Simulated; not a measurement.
Stackings of close-packed layers of MgTe (tetrahedral net, letters for double layers), each relaxed to a stress under 0.05 GPa; h and k mark layers whose two neighbours have the same or different letters; energies count from the stacking AB (P6_3mc).

The calculation used DFT PBE, scalar-relativistic, plane waves, PAW.

Cutoff 420 eV, Gaussian smearing of 0.02 eV, energies at zero smearing, symmetry of each start kept, no spin polarisation.

| start | atoms | k mesh | excess energy (meV/atom) | spacing of like layers (Å) | a (Å) | gap on the mesh (eV) |
| --- | --- | --- | --- | --- | --- | --- |
| ABC (kkk) | 6 | 6×6×3 | 1.1 | 3.756 | 4.603 | 2.33 |
| ABCB (hkhk) | 8 | 6×6×2 | 0.5 | 3.753 | 4.606 | 2.35 |
| ABCACB (hkkhkk) | 12 | 6×6×2 | 0.7 | 3.754 | 4.605 | 2.34 |
| ABACB (hhkkk) | 10 | 6×6×2 | 0.6 | 3.754 | 4.606 | 2.34 |
| ABCACAB (hkkhhkh) | 14 | 6×6×2 | 0.4 | 3.753 | 4.607 | 2.35 |
| ABCABACB (hkkkhkkk) | 16 | 6×6×1 | 0.8 | 3.755 | 4.605 | 2.34 |

Spin-orbit coupling is left out, which matters for the bands of heavy elements. An odd mesh misses points on the zone edge, so a gap read on it can be too wide.

Cost: 6 runs of about 15 core-minutes in all, on Arm Neoverse V2 (shared hosts).